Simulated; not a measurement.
Computed with DFT PBE, scalar-relativistic, plane waves, PAW. All cells share a 420 eV cutoff and Γ-centred k meshes spaced at most about 0.3 Å⁻¹ (about 0.25 or finer for metals, 2π included). No spin polarisation.

Each guess is relaxed in cell and atoms at zero pressure, on a coarse mesh first where it starts far from rest and then on a converged one. The steps can't lower the symmetry of the start, but it can rise. Energies are static (0 K, no zero-point motion).

Two unrelaxed guesses for LaF:

Guess 1.

```yaml
crystal:
  lattice:
    - [0.00000, 2.71989, 3.00946]
    - [2.56398, 0.00000, 3.00946]
    - [2.56398, 2.71989, 0.00000]
  atoms:
    - { symbol: La, position: [0.00000, 0.00000, 0.00000] }
    - { symbol: F, position: [0.50000, 0.50000, 0.50000] }
```

Guess 2.

```yaml
crystal:
  lattice:
    - [3.04232, 0.00000, 0.00000]
    - [0.00000, 3.04232, 0.00000]
    - [0.00000, 0.00000, 4.59671]
  atoms:
    - { symbol: La, position: [0.00000, 0.00000, 0.50000] }
    - { symbol: F, position: [0.50000, 0.50000, 0.50000] }
```

Question: Where do they end, and which end is lower?

Answer: Guess 1 ends lower, by 116 meV/atom. Guess 1: Fmmm at 21.0 Å³/atom → Fm-3m (rock salt type) at 18.9 Å³/atom; Guess 2: P4/mmm at 21.3 Å³/atom → P4/mmm at 23.6 Å³/atom. Counting F atoms around La (those within 1.25 times the shortest such distance or 1.15 times the sum of covalent radii), the end of guess 1 has La 6 and the end of guess 2 has La 4. End of guess 1. Conventional cell: a = 5.328 Å. La has 6 F at 2.66 Å; F has 6 La at 2.66 Å. End of guess 2. Conventional cell: a = 3.596 Å, c = 3.649 Å. La has 4 F at 2.54 Å; F is surrounded by 4 La at 2.54 Å.

Cells without such a test can be saddle points. Shaken at random and relaxed again, the end of guess 2 came back. Neither end is the lowest form computed: that has the anti-nickel arsenide type, space group P6_3/mmc (No. 194) and lies 12 meV/atom below the better end. Some types were kept out of the candidates beforehand, so the set may lack a known form.
